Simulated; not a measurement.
A crystal relaxed with r2SCAN in a plane-wave code has space group R3m:H (No. 160) and a = 3.474 Å, c = 34.073 Å.

```csv
atom,site,x,y,z
P,3a,0.6667,0.3333,0.3308
P,3a,0.0000,0.0000,0.2548
Xx,3a,0.3333,0.6667,0.1698
Xx,3a,0.6667,0.3333,0.0792
B,3a,0.0000,0.0000,0.3124
B,3a,0.3333,0.6667,0.2371
B,3a,0.6667,0.3333,0.1451
B,3a,0.0000,0.0000,0.0542
```

With r2SCAN the valence top lies at Γ and the conduction bottom at k = (0.185, -0.242, -0.242), 0.43 eV higher; the smallest vertical gap, at Γ, is 1.19 eV. HSE06 gives an indirect gap of 0.88 eV, from Γ to k = (0.185, -0.242, -0.242); the least direct gap is 1.73 eV at Γ. Meshes: r2SCAN 8×8×8, HSE06 6×6×6.

Task: Which element is Xx?
A. As
B. N
C. Sb
D. Ta

Result: C. Xx is Sb: B₂SbP, ordered on the zincblende lattice (R3m) with 8 atoms a cell. P is surrounded by 4 B at 1.93–2.10 Å; P is surrounded by 4 B at 1.96–2.09 Å; Sb is surrounded by 4 B at 2.17–2.29 Å; Sb is surrounded by 4 B at 2.18–2.24 Å; B is surrounded by 4 P at 1.96–2.10 Å; B is surrounded by 3 P at 2.09 Å and 1 Sb at 2.29 Å; B is surrounded by 4 Sb at 2.17–2.24 Å; B is surrounded by 1 P at 1.93 Å and 3 Sb at 2.18 Å.

(Calculated; spin-unpolarised; the phase may be known or hypothetical.)

Spin-orbit coupling is left out, which matters wherever the heavy atoms make up the band edges.

Where an edge lies off the special points, it is a point of the mesh or the k point where a search put PBE's edge or least direct gap, reused for the other functionals, whose own edges may lie a little apart.

Coordinates of k points refer to the reciprocal vectors of the primitive cell of the runs.

Run times: 6 timed runs behind this (inputs of 8 atoms) needed 8.8 s to 5.6 min of wall time each (median 51 s), on 4 threads of Arm Neoverse V2. For example: PBE band structure, 8.8 s; r2SCAN single point, 15 s; PBE relaxation, 37 s; r2SCAN relaxation, 64 s; HSE06 single point, 5.6 min. Launch command: `dft run input.yaml --threads 4 --pin off --max-ram 6451MiB --backend cpu --events-out ev --progress --plain --runs-dir out`. Each time covers all that its run computed. The hosts were shared, and the program was a development build.
